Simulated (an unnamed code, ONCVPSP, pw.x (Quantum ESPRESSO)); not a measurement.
## From atom to crystal: ONCV potential for carbon (C)

C, optimised norm-conserving Vanderbilt (ONCV), made with ONCVPSP 4.0.1.1 (patched build) (PBEsol, scalar-relativistic). Core [He], reference 2s2 2p2. Waves: 2s: rc 1.40 bohr, ncon 4, nbas 7, qcut 3.7 1/bohr, 2 projectors, debl 0.8 Ha; 2p: rc 2.55 bohr, ncon 4, nbas 7, qcut 6.3 1/bohr, 2 projectors, debl 2.9 Ha; d scattering state at 0.38 Ha: rc 1.90 bohr, ncon 4, nbas 7, qcut 5.6 1/bohr, 2 projectors, debl 0.5 Ha. Local part: polynomial inside 1.10 bohr (lpopt 4, dvloc0 0 Ha). Core correction: Teter function, fcfact 5.25, rcfact 1.25.

Crystal test: diamond C in pw.x 7.5, no spin, 13³ k-points, Fermi–Dirac smearing 0.01 Ry, cutoffs 145/580 Ry. The reference is all-electron LAPW (unnamed code) with the same functional, mesh and smearing; V0 and B0 come from Birch–Murnaghan fits to the pressures at five volumes. Errors are pseudo minus all-electron; Δ is the rms difference of the E(V) curves that follow from these fits, minima aligned, over ±6 % about the mean V0. Mesh and smearing are coarse, so the numbers serve the comparison and aren't converged zero-temperature values; the lattice is a test structure that the element need not adopt.

All-electron: a0 = 3.554 Å (V0 = 5.61 Å³/atom), B0 = 450.3 GPa.

Task: How far does the potential miss the all-electron equation of state?

Result: mean pressure error (GPa): -59.71. The pressure does not cross zero within the volumes sampled, so no fit is given. The largest radius (2.55 bohr) exceeds half the bond length (1.45 bohr), so the spheres overlap, which is one possible source of error among others. This is a poor potential for the solid.

```json
{"V (Å³/atom)": "5.318", "P all-electron (GPa)": "26.60", "P pseudo (GPa)": "-45.36"}
{"V (Å³/atom)": "5.458", "P all-electron (GPa)": "13.07", "P pseudo (GPa)": "-52.15"}
{"V (Å³/atom)": "5.598", "P all-electron (GPa)": "1.03", "P pseudo (GPa)": "-58.09"}
{"V (Å³/atom)": "5.738", "P all-electron (GPa)": "-9.69", "P pseudo (GPa)": "-63.29"}
{"V (Å³/atom)": "5.878", "P all-electron (GPa)": "-19.23", "P pseudo (GPa)": "-67.85"}
```

Task: At the middle volume, how do free energy and pressure move when the wave cutoff is lowered (ecutrho kept at four times it)?

Result:

```csv
cutoff (Ry),shift of F (meV/atom),shift of P (GPa)
65,+95.2,+1.36
87,+69.3,-2.92
116,+11.6,-2.06
```

The run at the middle volume (84 k-points, 7 iterations) took about 19 s on one core of a shared host (AMD EPYC 7B13, 96 threads, 756 GiB, load 52).
